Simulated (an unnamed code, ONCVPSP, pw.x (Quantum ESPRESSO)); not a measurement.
From atom to crystal: ONCV potential for germanium

```
Element                 : Ge (Z = 32)
Generator               : ONCVPSP 4.0.1.1 (patched build)
Type                    : optimised norm-conserving Vanderbilt (ONCV)
Functional              : PBEsol
Relativity              : scalar-relativistic
Frozen core             : [Ar] 3d10
Valence charge          : 4
Reference configuration : 4s2 4p2
Partial waves           : 4s: rc 1.55 bohr, ncon 4, nbas 8, qcut 4.7 1/bohr, local; 4p: rc 1.95 bohr, ncon 4, nbas 7, qcut 4.3 1/bohr, 2 projectors, debl 3.8 Ha; d scattering state at 0.15 Ha: rc 2.00 bohr, ncon 5, nbas 8, qcut 4.4 1/bohr, 2 projectors, debl 2 Ha
Local potential         : the s channel
Core correction         : Teter function, fcfact 5.75, rcfact 1.2
```

Atomic tests: cutoffs needed: 8.8 Ha and 12 Ha (the cutoffs (Ha) at which the residual kinetic energy of the hardest occupied pseudo-wave falls to 1 and 0.1 mHa per electron) The cutoffs count occupied waves only; projector 2 of the d channel, the hardest unoccupied one, needs 74 Ha at the loose tolerance.; ghost test: no bound ghost flagged; GHOST(+) flagged for d at 39.0 eV, p at 120.4 eV; largest excitation error: -145 meV (all-electron minus pseudo) for 4s1 4p0, out of 4 test configurations.

Crystal test: diamond Ge in pw.x 7.5, no spin, 8³ k-points, Fermi–Dirac smearing 0.01 Ry, cutoffs 50/200 Ry. The lattice is a test structure that the element need not adopt, and mesh and smearing are coarse.

pw.x input:

```
&control
  calculation='scf', prefix='x', pseudo_dir='./', outdir='./tmp', tstress=.true., disk_io='none'
/
&system
  ibrav=0, nat=2, ntyp=1, ecutwfc=50, ecutrho=200, nbnd=11,
  occupations='smearing', smearing='fd', degauss=0.01
/
&electrons
  conv_thr=1e-09, mixing_beta=0.4, electron_maxstep=70
/
ATOMIC_SPECIES
Ge 1.0 Ge.UPF
CELL_PARAMETERS angstrom
  0.00000000 2.83858158 2.83858158
  2.83858158 0.00000000 2.83858158
  2.83858158 2.83858158 0.00000000
ATOMIC_POSITIONS crystal
Ge 0.0000 0.0000 0.0000
Ge 0.2500 0.2500 0.2500
K_POINTS automatic
8 8 8 0 0 0
```

```bash
pw.x < Ge.scf.in > Ge.scf.out
```

Q: How does the run end?

A: Failed (c_bands: too many bands are not converged). The generator flags a localised state at positive energy (d at 39 eV). The log shows:

```
Message from routine setup:
     using ibrav=0 with symmetry is DISCOURAGED, use correct ibrav instead
     lattice parameter (alat)  =       7.5860  a.u.
     unit-cell volume          =     308.6958 (a.u.)^3
     number of electrons       =         8.00
     number of Kohn-Sham states=           11
     kinetic-energy cutoff     =      50.0000  Ry
     charge density cutoff     =     200.0000  Ry
     scf convergence threshold =      1.0E-09
     Exchange-correlation= PBESOL
     number of k points=    29  Fermi-Dirac smearing, width (Ry)=  0.0100
     iteration #  1     ecut=    50.00 Ry     beta= 0.40
     c_bands:  1 eigenvalues not converged
     c_bands:  5 eigenvalues not converged
     c_bands:  2 eigenvalues not converged
     c_bands:  2 eigenvalues not converged
     [... 9 repeated lines left out ...]
     total energy              =     -18.66401677 Ry
     estimated scf accuracy    <       0.02049493 Ry
     iteration #  2     ecut=    50.00 Ry     beta= 0.40
     total energy              =     -18.66613920 Ry
     estimated scf accuracy    <       0.00732941 Ry
     iteration #  3     ecut=    50.00 Ry     beta= 0.40
     [... 2 repeated lines left out ...]
     total energy              =     -18.66838829 Ry
     estimated scf accuracy    <       0.00002628 Ry
     iteration #  4     ecut=    50.00 Ry     beta= 0.40
     Error in routine c_bands (1):
     too many bands are not converged
```
